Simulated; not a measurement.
The cell is KF in the NiAs-type structure; cell and atoms were relaxed with r2SCAN. It is hexagonal, P6_3/mmc (No. 194); conventional cell a = 3.660 Å, c = 6.479 Å, 18.79 Å³ an atom. K is surrounded by 6 F at 2.66 Å; F is surrounded by 6 K at 2.66 Å.

```cif
data_structure
_symmetry_space_group_name_H-M 'P6_3/mmc'
_symmetry_Int_Tables_number 194
_cell_length_a 3.6599
_cell_length_b 3.6599
_cell_length_c 6.4788
_cell_angle_alpha 90.000
_cell_angle_beta 90.000
_cell_angle_gamma 120.000
_cell_volume 75.16
loop_
_atom_site_label
_atom_site_type_symbol
_atom_site_symmetry_multiplicity
_atom_site_Wyckoff_symbol
_atom_site_fract_x
_atom_site_fract_y
_atom_site_fract_z
_atom_site_occupancy
K1 K 2 a 0.00000 0.00000 0.00000 1
F1 F 2 c 0.33333 0.66667 0.25000 1
```

4 runs of the program on this cell differ in the functional (and in the settings that go with it). Levels are in eV from each run's valence top; v1 is the last filled band, c1 the first empty one.

Run A, mean stress +1.0 GPa (compression positive):

| point | v2 | v1 | c1 | c2 |
| --- | --- | --- | --- | --- |
| Γ | 0.00 | 0.00 | 8.98 | 12.15 |
| M | -0.13 | -0.05 | 11.15 | 12.81 |
| K | -0.31 | -0.04 | 12.22 | 12.22 |
| A | -0.15 | -0.15 | 10.33 | 10.33 |

Run B, mean stress 0.0 GPa (compression positive):

| point | v2 | v1 | c1 | c2 |
| --- | --- | --- | --- | --- |
| Γ | 0.00 | 0.00 | 11.85 | 15.27 |
| M | -0.11 | -0.05 | 14.10 | 15.89 |
| K | -0.30 | -0.03 | 15.18 | 15.18 |
| A | -0.15 | -0.15 | 13.22 | 13.22 |

Run C, mean stress -0.1 GPa (compression positive):

| point | v2 | v1 | c1 | c2 |
| --- | --- | --- | --- | --- |
| Γ | 0.00 | 0.00 | 7.86 | 10.93 |
| M | -0.13 | -0.05 | 9.88 | 11.58 |
| K | -0.30 | -0.04 | 10.96 | 10.96 |
| A | -0.14 | -0.14 | 9.19 | 9.19 |

Run D, mean stress +1.1 GPa (compression positive):

| point | v2 | v1 | c1 | c2 |
| --- | --- | --- | --- | --- |
| Γ | 0.00 | 0.00 | 8.21 | 11.35 |
| M | -0.13 | -0.05 | 10.35 | 12.02 |
| K | -0.30 | -0.04 | 11.43 | 11.43 |
| A | -0.15 | -0.15 | 9.55 | 9.55 |

Q: Match the runs to r2SCANh, HSE06, DDH-PBE0, PBE0.

A: A is PBE0, B is DDH-PBE0, C is r2SCANh, D is HSE06. In order of the gap: r2SCANh 7.86, HSE06 8.21, PBE0 8.98, DDH-PBE0 11.85 eV.

No spin polarisation. The prototype was imposed, so other structures may be more stable.

The stress of a hybrid is loosely converged in these runs.

The meshes of the hybrids are coarse, so their gaps aren't converged to the digits shown.

Run times: 8 timed runs behind this (inputs of 4 atoms) needed 10 s to 4.6 min of wall time each (median 2.2 min), on 2 threads of Intel Xeon at 2.5 GHz (Skylake/Cascade Lake). Of these: PBE band structure, 10 s; PBE relaxation, 46 s; r2SCAN relaxation, 57 s; PBE0 single point, 3.4 min; HSE06 single point, 4 min; r2SCANh single point, 4.2 min. Launch command: `dft run input.yaml --threads 2 --pin off --max-ram 2211MiB --backend cpu --events-out ev --progress --plain --runs-dir out`. The times give a sense of scale, and aren't a controlled comparison. The hosts were shared with other jobs. The program was a development build.
